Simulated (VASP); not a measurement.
# MgI₂, band structure: which settings are enough?

MgI₂, P-3m1 (no. 164), 3 atoms in the cell. R2SCAN, spin-orbit coupling; PAW potentials I, Mg (PBE set). VASP 6.6.1.

Wanted: band energies at the path's corners within 0.1 eV; smallest gap over path and mesh within 0.05 eV.

What the run is for: bands; Route: KPOINTS_OPT.

Band energies at the path's corners: the four highest filled and four next bands alone, counted from the valence top.

POSCAR:
```
MgI2
1.0
    4.1400000000      0.0000000000      0.0000000000
   -2.0700000000      3.5853451717      0.0000000000
    0.0000000000      0.0000000000      6.8800000000
I Mg
2 1
Direct
    0.6666666667      0.3333333333      0.7500000000
    0.3333333333      0.6666666667      0.2500000000
    0.0000000000      0.0000000000      0.0000000000
```

The series start from Plane-wave cutoff (eV): 230; k-point mesh: 5 × 5 × 3; Electronic threshold (eV): 1e-6; Precision mode (PREC): Accurate; Bands in all (NBANDS): 42; Aspherical gradient terms in the spheres (LASPH): yes. Each series keeps the choices made before it, and each single choice may use up half of a tolerance.

## Plane-wave cutoff (eV)

| Plane-wave cutoff (eV) | Band energies at the path's corners, largest deviation (eV) | Smallest gap over path and mesh (eV) |
|---|---|---|
| 160 | 0.00 | 3.711 |
| 200 | 0.00 | 3.715 |
| 230 | 0.00 | 3.715 |
| 260 | 0.00 | 3.714 |
| 320 | 0.00 | 3.714 |
| 400 | 0.00 | 3.714 |
| 500 (reference) | 0.00 | 3.713 |

## k-point mesh

| k-point mesh | Band energies at the path's corners, largest deviation (eV) | Smallest gap over path and mesh (eV) |
|---|---|---|
| 2 × 2 × 1 | 0.07 | 3.648 |
| 3 × 3 × 2 | 0.02 | 3.696 |
| 4 × 4 × 2 | 0.00 | 3.709 |
| 5 × 5 × 3 | 0.00 | 3.711 |
| 6 × 6 × 4 | 0.00 | 3.712 |
| 8 × 8 × 4 (reference) | 0.00 | 3.712 |

## Electronic threshold (eV)

| Electronic threshold (eV) | Band energies at the path's corners, largest deviation (eV) | Smallest gap over path and mesh (eV) |
|---|---|---|
| 0.001 | 0.00 | 3.701 |
| 0.0001 | 0.00 | 3.701 |
| 1e-5 | 0.00 | 3.701 |
| 1e-6 | 0.00 | 3.700 |
| 1e-7 (reference) | 0.00 | 3.700 |

## Precision mode (PREC)

| Precision mode (PREC) | Band energies at the path's corners, largest deviation (eV) | Smallest gap over path and mesh (eV) | Time (s) |
|---|---|---|---|
| SingleN | crashed | crashed | 9.8 |
| Normal | 0.00 | 3.700 | 65 |
| Accurate (reference) | 0.00 | 3.701 | 126 |

## Bands in all (NBANDS)

| Bands in all (NBANDS) | Band energies at the path's corners, largest deviation (eV) | Smallest gap over path and mesh (eV) | Time (s) |
|---|---|---|---|
| 20 | 0.11 | 3.700 | 43 |
| 22 | 0.00 | 3.700 | 42 |
| 24 | 0.00 | 3.700 | 43 |
| 28 | 0.01 | 3.694 | 46 |
| 42 | 0.00 | 3.700 | 65 |
| 62 (reference) | 0.00 | 3.701 | 96 |

## Aspherical gradient terms in the spheres (LASPH)

| Aspherical gradient terms in the spheres (LASPH) | Band energies at the path's corners, largest deviation (eV) | Smallest gap over path and mesh (eV) | Time (s) |
|---|---|---|---|
| yes | 0.00 | 3.700 | 42 |
| no | 0.01 | 3.699 | 29 |

## Question

The rows run from the loosest to the tightest (no order: aspherical gradient terms in the spheres). For each series: choose the loosest value from which every tighter one stays within half of the tolerance; where there is no order, keep the first row unless others stay within half of the tolerance and take at least 30 % less time, and then take the fastest.

## Answer

- Plane-wave cutoff (eV): 160
- k-point mesh: 3 × 3 × 2
- Electronic threshold (eV): 0.001
- Precision mode (PREC): Normal
- Bands in all (NBANDS): 22
- Aspherical gradient terms in the spheres (LASPH): no

- Bands in all (NBANDS): all of these runs have EDIFF = 0.001, as chosen above, so part of the differences may be unfinished self-consistency or another electronic state.

A joint check of all choices isn't shown.

## The input

INCAR:
```
METAGGA = R2SCAN
LSORBIT = True
MAGMOM = 0 0 0 0 0 0 0 0 0
LORBIT = 11
ISMEAR = 0
SIGMA = 0.03
LWAVE = False
LCHARG = False
NBANDS = 22
PREC = Normal
LASPH = False
LREAL = False
ALGO = Normal
EDIFF = 0.001
NELM = 200
GGA_COMPAT = False
ENCUT = 160
EFERMI = MIDGAP
LMIXTAU = True
KPAR = 2
```

KPOINTS:
```
Automatic mesh
0
Gamma
  3 3 2
  0 0 0
```

KPOINTS_OPT:
```
path GMKGALHA,LM,KH
5
line-mode
reciprocal
 0.0000000000  0.0000000000  0.0000000000  G
 0.5000000000  0.0000000000  0.0000000000  M

 0.5000000000  0.0000000000  0.0000000000  M
 0.3333333333  0.3333333333  0.0000000000  K

 0.3333333333  0.3333333333  0.0000000000  K
 0.0000000000  0.0000000000  0.0000000000  G

 0.0000000000  0.0000000000  0.0000000000  G
 0.0000000000  0.0000000000  0.5000000000  A

 0.0000000000  0.0000000000  0.5000000000  A
 0.5000000000  0.0000000000  0.5000000000  L

 0.5000000000  0.0000000000  0.5000000000  L
 0.3333333333  0.3333333333  0.5000000000  H

 0.3333333333  0.3333333333  0.5000000000  H
 0.0000000000  0.0000000000  0.5000000000  A

 0.5000000000  0.0000000000  0.5000000000  L
 0.5000000000  0.0000000000  0.0000000000  M

 0.3333333333  0.3333333333  0.0000000000  K
 0.3333333333  0.3333333333  0.5000000000  H
```

Commands:
```
cat potpaw_PBE.64/I/POTCAR potpaw_PBE.64/Mg/POTCAR > POTCAR
mpirun -np 2 vasp_ncl > vasp.out
```

Limits: r2SCAN gaps are mostly well below measured ones; 5 points a segment give these numbers, but are too few to draw the bands.

The chosen input took VASP 6.6.1 29 s on 2 cores (Intel Xeon Platinum 8488C (Sapphire Rapids)), a shared host.

## An input that fails: tetrahedra on too few k points

VASP's message: IBZKPT: tetrahedron method fails for NKPT<4. NKPT = 1.

k mesh: 5 × 5 × 3 becomes 1 × 1 × 1.

Changes against the starting input:
```
- ISMEAR = 0
- NELM = 200
- KPAR = 2
+ ISMEAR = -5
+ NELM = 83
```
